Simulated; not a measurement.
Theory: DFT PBE, scalar-relativistic, plane waves, PAW, and for the lanthanide a 4f-in-core norm-conserving potential. All cells share a 690 eV cutoff and Γ-centred k meshes spaced at most about 0.3 Å⁻¹ (about 0.25 or finer for metals, 2π included). No spin polarisation in the final relaxations.

Temperature and zero-point effects are left out.

Compare these two cells of TmIr2, each relaxed at this level.

A.

```
CELL_PARAMETERS angstrom
0.00000 3.76232 3.76232
3.76232 0.00000 3.76232
3.76232 3.76232 0.00000
ATOMIC_POSITIONS crystal
Tm 0.75000 0.75000 0.75000
Tm 0.50000 0.50000 0.50000
Ir 0.12500 0.12500 0.12500
Ir 0.62500 0.12500 0.12500
Ir 0.12500 0.62500 0.12500
Ir 0.12500 0.12500 0.62500
```

B.

```
CELL_PARAMETERS angstrom
4.28146 0.00000 0.00000
-2.14073 3.70785 0.00000
0.00000 0.00000 3.73908
ATOMIC_POSITIONS crystal
Tm 0.00000 0.00000 0.00000
Ir 0.33333 0.66667 0.50000
Ir 0.66667 0.33333 0.50000
```

Question: Which would you expect to be lower, and how large is the difference?

Answer: A is lower, by 275 meV/atom. A has the cubic Laves (C15) type, space group Fd-3m (No. 227), 17.8 Å³/atom and no gap on its mesh; B has the AlB2 type, space group P6/mmm (No. 191), 19.8 Å³/atom and no gap. Counting all near atoms (those within 1.25 times the shortest distance at each site; a plus sign parts nearer from farther groups), A has Tm 16, Ir 6+6 and B has Tm 12+2, Ir 3. The denser one is the lower, and pressure would at first widen the difference. Both come from invented guesses. The part of the Crystallography Open Database at hand lists TmIr2 in space group No. 227; sharing a group (Fd-3m) doesn't make a cell the listed structure.

These runs have no spin–orbit coupling, which can matter for Ir. Cells relaxed within their symmetry can be saddle points.

The lanthanide is trivalent by construction, without f bands, f moments or other valences.

Cost: of two of the runs behind this (PBE cell relaxation; inputs of 3 to 6 atoms), the shorter took 67 s of wall time and the longer 3.2 min, on one thread of Intel Xeon at 2.7 GHz. Launch command: `dft run input.yaml --threads 1 --pin off --max-ram 2560MiB --backend cpu --events-out ev --progress --plain --runs-dir out`. The hosts were shared, so the times are rough. The program was a development build.
